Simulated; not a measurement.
## HgSbS: reading a single point

```
CELL_PARAMETERS angstrom
4.51436 -0.03244 0.01847
-2.28527 4.08384 -0.08064
0.03694 -0.16486 9.27179
ATOMIC_POSITIONS crystal
Hg 0.41604 0.76986 0.26750
Hg 0.64200 0.34292 0.74395
S 0.99474 0.03420 0.00146
S 0.01561 0.97909 0.50450
Sb 0.27622 0.60435 0.77248
Sb 0.66127 0.32320 0.25247
```

Single point with r2SCAN, no spin polarisation. Cutoff 500 eV, PAW datasets, 5×5×2 (shifted by 0, 0.5, 0 steps) k mesh, fermi-dirac filling (width 0.0534 eV).

Describe some of the short contacts.

Hg–Sb at 2.27 Å: least valence density 0.87 e/Å³ and ELF 0.39 there. S–Sb at 3.20 Å: least valence density 0.17 e/Å³ and ELF 0.36 there. S–Hg at 3.23 Å: least valence density 0.13 e/Å³ and ELF 0.12 there. These are pseudo-fields; inside the PAW spheres they differ from the all-electron ones.

Metal or insulator?

It is a metal, with about 5.1 states/eV a cell as the mean within 0.25 eV of the Fermi level, mostly Sb p (45 %) and S p (44 %).

Is it stable against the elements?

0.84 eV an atom against the elements' usual phases (free molecules for gases, crystals otherwise, with no correction for O₂ or N₂), so at this geometry it isn't bound against them. Relaxing would lower it.

Which atom feels the largest force, and which way?

The largest is on Hg1: 7.10 eV/Å, components (0.22, -7.06, 0.73). It makes 177° with the line to a nearest neighbour, Sb6 at 2.27 Å, pointing away from it.

Is the cell too large or too small?

The pressure is 4.1 GPa (compression positive), so with the atoms held at these fractions the cell would first expand; the forces are large, so a full relaxation may end otherwise. The principal stresses -6.1, 4.7, 13.6 GPa differ, so its shape would change too.

Origin: a cell with some sites substituted, so it need not be a known compound. Caveats: many states at the Fermi level without spin polarisation, so a magnetic state may lie lower; the k mesh is coarse if the cell is a metal; atoms or cell far from equilibrium.

Run time: the run behind this (6 atoms in its input) took 61 s of wall time on 2 threads (processor not recorded). The program was a development build.
